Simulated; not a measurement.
Computed with DFT PBE, scalar-relativistic, plane waves, PAW. Cutoff 420 eV, Γ-centred meshes of about 0.25 Å⁻¹ or finer for metals and 0.3 Å⁻¹ for insulators (2π included), Gaussian smearing. No spin polarisation.

All energies are static (0 K, no zero-point motion).

Two relaxed structures of Al5As:

A.

```xyz
6
Lattice="4.7359 0.0000 0.0000 0.0000 1.4471 7.5066 0.0000 -1.4471 7.5066" Properties=species:S:1:pos:R:3 pbc="T T T"
Al    0.0000    0.0000    0.0535
Al    0.0000    0.0000   10.0387
Al    0.0000    0.0000    5.0515
Al    2.3680    0.0000    8.2987
Al    2.3680    0.0000   13.3539
As    2.3680    0.0000    3.2390
```

B.

```xyz
12
Lattice="5.0255 0.0000 0.0000 -2.5128 4.3523 0.0000 0.0000 0.0000 9.3323" Properties=species:S:1:pos:R:3 pbc="T T T"
Al   -1.6819    2.9131    4.6662
Al    0.0000    0.0000    2.3331
Al    3.3638    0.0000    4.6662
Al    1.6819    2.9131    0.0000
Al    0.0000    0.0000    6.9992
Al    0.0000    2.9015    6.9992
Al    2.5128    1.4508    2.3331
Al    0.8309    1.4391    4.6662
Al   -0.8309    1.4391    0.0000
Al    1.6617    0.0000    0.0000
As    2.5128    1.4508    6.9992
As    0.0000    2.9015    2.3331
```

**Question.** Which form is favoured at zero pressure, and by what margin per atom?

**Answer.** B is lower, by 17 meV/atom. A has Al and As ordered on hcp sites, space group Amm2 (No. 38), 17.1 Å³/atom and no gap on its mesh; B has Al and As ordered on dhcp sites, space group P6_322 (No. 182), 17.0 Å³/atom and no gap. Counting Al atoms around As (those within 1.25 times the shortest such distance or 1.15 times the sum of covalent radii; the shortest distance is added where it is long for a bond), A has As 10 from 2.8 Å and B has As 12 from 2.9 Å. Even the lower one lies +0.07 eV/atom against the reference forms of the elements (uncorrected), so neither is stable at this level. In A, Al on its first site is surrounded by 12 Al at 2.87–2.92 Å; around Al on its second site lie 4 As at 2.86 Å and 8 Al at 2.87–2.94 Å; As is surrounded by 10 Al at 2.84–2.98 Å and 2 As at 2.89 Å; 3 more sites not described. In B, around Al on a site of symmetry 2 lie 10 Al at 2.86–2.91 Å and 2 As at 2.88 Å; around Al on a site of symmetry 32 lie 9 Al at 2.86–2.90 Å and 3 As at 2.90 Å; around As lie 12 Al at 2.88–2.90 Å; 1 more site not described. Both come from trial cells of a structure search, whose lowest cell (Pmm2, 19.3 Å³/atom) lies 91 meV/atom below the lower of the two.

The k mesh leaves some 4 meV/atom of noise in the energy of each metallic cell. Cells relaxed within their symmetry can be saddle points. Some candidate types were left out of the draw beforehand, so a known form may be missing.

Run times: 3 of the runs behind this (PBE cell relaxation; inputs of 6 to 12 atoms) took 2.8 to 16 min of wall time each, on one thread of Intel Xeon at 2.5 GHz (Skylake/Cascade Lake). Launch command: `dft run input.yaml --threads 1 --pin off --max-ram 2560MiB --backend cpu --events-out ev --progress --plain --runs-dir out`. The hosts were shared with other jobs. The program was a development build.
